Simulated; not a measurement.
## WO3: 17O NMR of the central transition

Cell: a measured structure from the Crystallography Open Database (COD) whose atoms were relaxed with PBE, the cell held.

Space group P6/mmm (No. 191); a = 7.2980, c = 3.8990 Å, γ = 120.00°.

| site | Wyckoff | site symmetry | x | y | z |
| --- | --- | --- | --- | --- | --- |
| W | 3f | mmm | 0.5000 | 0.0000 | 0.0000 |
| O4 | 3g | mmm | 0.5000 | 0.0000 | 0.5000 |
| O7 | 6l | mm2 | 0.2116 | 0.4231 | 0.0000 |

One atom of each set is listed.

Method: Kohn–Sham DFT, PBE, plane waves and PAW, with spin–orbit coupling, 420 eV cutoff, Γ-centred 4×4×6 k-points, Fermi–Dirac smearing 0.02 eV.

17O has I = 5/2 and Q = -25.58 mb (Pyykkö 2018); at 9.4 T its Larmor frequency is ν₀ = 54.3 MHz. Only the quadrupole interaction is simulated: positions count from each site's isotropic chemical shift, and J coupling is left out, as are shift anisotropy and dipolar coupling, which fast spinning averages.

Simulated pattern of one O site (fast magic-angle spinning, Gaussian broadening 0.04 kHz):

```csv
offset (kHz),height
-2.232,0
-2.143,3
-2.055,6
-1.966,6
-1.878,6
-1.790,6
-1.701,6
-1.613,7
-1.524,7
-1.436,8
-1.348,81
-1.259,67
-1.171,50
-1.082,44
-0.994,41
-0.905,41
-0.817,41
-0.729,42
-0.640,45
-0.552,51
-0.463,62
-0.375,100
-0.287,71
-0.198,0
```

(1) Which |C_Q| and η does the pattern imply?

Answers

(1) The pattern spans 1.86 kHz before broadening and its centre of gravity is at -0.863 kHz, which fixes P_Q; the places of the horns and steps fix η. That gives P_Q = 2.79 MHz, |C_Q| = 2.79 MHz and η = 0.01, the values that the calculation gives site O4 (2 W at 1.95 Å, angle 180°). The other sites have |C_Q| = 1.29 MHz. The sign of C_Q can't be read from the pattern.

At O4 V_zz points along the line of its two bonds (within 1°).

At this cell the PBE pressure is 2.7 GPa (principal stresses up to 9 GPa in size), so it isn't the equilibrium cell of PBE.

Hardware: 1 thread of Arm Neoverse V2 (aarch64; 8 cores open to the job, memory cap 2.5 GiB, no GPU), a shared host with a load of 0.2 a core. Wall time 1.7 min, CPU time 1.7 min, peak memory 1 GiB.
